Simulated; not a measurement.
## N started midway between two neighbours in cubic perovskite SrZrO3, 41 atoms, charge 0

All numbers come from an electronic-structure code (PAW, plane waves, no spin–orbit coupling) at the single k point (¼, ¼, ¼) without its symmetry partners. The atoms were relaxed with PBEsol in a fixed cell; other functionals are single points on those atoms unless said otherwise. The valence top and gap of the host come from its small cell on a dense mesh, with the band extrema sought between the mesh points, lined up by the mean potential, PBEsol gap 3.31 eV, HSE06 gap 4.90 eV.

Cell: a = 8.260 Å, b = 8.260 Å, c = 8.260 Å, α = 90.00°, β = 90.00°, γ = 90.00°.

Nearest atoms after relaxation, from the placed atom (for vacancies from the middle of the vacant sites): O at 1.35 Å, Zr at 2.25 Å, Zr at 2.25 Å, Sr at 2.58 Å, Sr at 2.76 Å, O at 2.80 Å, O at 2.81 Å, O at 2.93 Å.

Chemical potentials μ are those of reference phases of the elements at zero temperature by the same functional (the usual solids, diamond for C, grey Sn, and the molecules H2, N2, O2, F2, Cl2, Br2 and S8).

```tsv
functional	E(defect) − E(host) − Σ nμ + q·E_VBM (eV)	monopole (eV)	alignment (eV)	formation energy at E_F = VBM (eV)	moment (μB)	wall time, shared host
PBEsol	1.61	0.00	0.00	1.61	1.0	49 s (relaxation)
```

Problem. Estimate the formation energy and moment that HSE06 gives on these atoms.

Solution. 2.29 eV at E_F = VBM, moment 1.0 μB.

HSE06 one-electron levels near the gap (the ten most localised at most), from the host's valence top:

| level (eV) | spin | filling | atoms sharing it | element of the atom with most weight |
| --- | --- | --- | --- | --- |
| -0.29 | up | 1.00 | 7.8 | N |
| 0.19 | up | 1.00 | 6.6 | N |
| 0.42 | down | 1.00 | 5.5 | N |
| 3.26 | down | 0.00 | 2.7 | N |

All elements are taken at their own reference at once; growth conditions shift these energies, within the limits that competing phases set.

The ideal cubic host may itself distort, and that gain is in these energies.

One k point and a cell of this size can leave errors of several tenths of an eV in such numbers.

Hardware for the timed run behind this: 8 threads of Intel Xeon 6975P-C. The machine was shared, and the program was a development build.
